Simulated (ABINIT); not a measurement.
## CrB2: single point with PBE+U

The system is CrB2.

```xyz
3
Lattice="0.0000 2.3428 2.3428 2.3428 0.0000 2.3428 2.3428 2.3428 0.0000" Properties=species:S:1:pos:R:3 pbc="T T T"
Cr    0.0000    0.0000    0.0000
B     1.1714    1.1714    1.1714
B     3.5142    3.5142    3.5142
```

The cell was built by a generator and needn't be a form met in nature.

The cell isn't the ideal one: cell squeezed.

| Item | Value |
| --- | --- |
| Program | ABINIT 10.8.3 (patched build) |
| Task | single point |
| Functional | PBE |
| Potentials or basis | JTH PAW PBE v2.0 |
| Cutoff | 463 eV |
| k mesh | 8 × 8 × 8 |
| Occupations | fermi-dirac, width 0.05 eV |
| Spin | collinear spin, ferromagnetic start |
| Starting moments | [3.0, 0.0, 0.0] μB |
| Hubbard terms | Cr d U = 6.2 eV, J = 0.7 eV |

```yaml
Band_gap_on_the_k_mesh: none (metal or under the smearing width)
Net_moment: 2.26 μB per cell
Site_moments: Cr +2.41; B -0.09 μB
Valence_electrons_inside_the_program's_atomic_spheres: Cr 12.51; B 1.74
```

Levels at points of the mesh, in eV from the Fermi level:
Spin up:
| k point | band 8 | band 9 | band 10 | band 11 | band 12 | band 13 | band 14 | band 15 |
| --- | --- | --- | --- | --- | --- | --- | --- | --- |
| (0.00, 0.00, 0.00) | -5.21 | -2.59 | -2.59 | 3.32 | 6.19 | 6.19 | 6.19 | 6.99 |
| (0.50, 0.00, 0.00) | -4.63 | -1.80 | -1.80 | -1.11 | 1.52 | 1.52 | 4.60 | 6.86 |
| (0.50, 0.50, 0.00) | -2.55 | -2.55 | -1.95 | -1.69 | -1.69 | -0.77 | 5.96 | 8.70 |
Spin down:
```csv
k point,band 7,band 8,band 9,band 10,band 11,band 12
"(0.00, 0.00, 0.00)",-3.74,-3.74,3.01,3.04,3.04,5.98
"(0.50, 0.00, 0.00)",-2.52,-2.52,1.24,1.48,1.48,3.33
"(0.50, 0.50, 0.00)",-5.46,-2.58,-2.58,1.37,1.37,3.47
```

Eigenvalues of the final occupation matrices:
```
  site  spin  trace               eigenvalues
atom 1     1   3.15  0.57 0.57 0.57 0.73 0.73
atom 1     2   0.75  0.06 0.06 0.21 0.21 0.21
```

Run time: 38 s on 1 thread of Arm Neoverse V2 (shared host), peak memory 0.13 GiB.

Caveat: a cell with one magnetic atom can't hold antiferromagnetic order, which such compounds often take; the U is typed as a test and isn't derived for this compound. The state reached can hang on the start; a lower one may exist.
